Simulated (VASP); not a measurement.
Crystal: CuO.

```xyz
2
Lattice="2.8363 0.0000 0.0000 -1.4182 2.4563 0.0000 0.0000 0.0000 2.7681" Properties=species:S:1:pos:R:3 pbc="T T T"
Cu    0.0000    0.0000    0.0000
O     1.4182    0.8188    1.3841
```

Measurements of this composition are mostly on another form, of space group No. 15.

- Program: VASP 6.6.1
- Task: relaxation of cell and atoms
- Functional: revTPSS
- Potentials or basis: VASP PAW PBE potentials, release 64 (Cu, O)
- Cutoff: 600 eV
- k mesh: 11 × 11 × 10
- Occupations: gaussian, width 0.05 eV
- Spin: no spin polarisation

At the start: pressure -6.4 GPa; volume 9.64 Å³/atom.

**Question.** Where does the relaxation end?

**Answer.** Over 7 steps the energy falls by 11.6 meV/atom and the volume is 9.36 Å³/atom (-2.9 %); space group P-6m2 (No. 187, to 0.05 Å).

The path:
| step | energy change (eV) | largest force (eV/Å) | pressure (GPa) | volume (Å³) |
| --- | --- | --- | --- | --- |
| 1 | 0.0000 | 0.0000 | -6.37 | 19.29 |
| 2 | -0.0148 | 0.0000 | 5.40 | 18.23 |
| 3 | -0.0204 | 0.0000 | 0.96 | 18.59 |
| 4 | -0.0204 | 0.0000 | 1.19 | 18.57 |
| 5 | -0.0228 | 0.0000 | 0.61 | 18.67 |
| 6 | -0.0231 | 0.0000 | 0.15 | 18.74 |
| 7 | -0.0232 | 0.0000 | 0.15 | 18.73 |

Final structure:
```
Cu O
1.0
     2.84140    0.00000    0.00000
    -1.42070    2.46072    0.00000
     0.00000    0.00000    2.67835
Cu O
1 1
Direct
  0.00000 0.00000 0.00000
  0.66667 0.33333 0.50000
```

Caveat: the PAW data sets were made with another functional, which shifts forces and pressure a little; an odd number of electrons without spin polarisation forces a metal; a magnetic or distorted state may lie lower; the run has no spin polarisation.

The revTPSS cell relaxation behind this (2 atoms in its input) needed 4.3 min on one MPI rank of Intel Xeon Platinum 8488C (Sapphire Rapids). Command: `mpirun -np 1 vasp_std > vasp.out`. The host was shared with other jobs, which can slow a run.
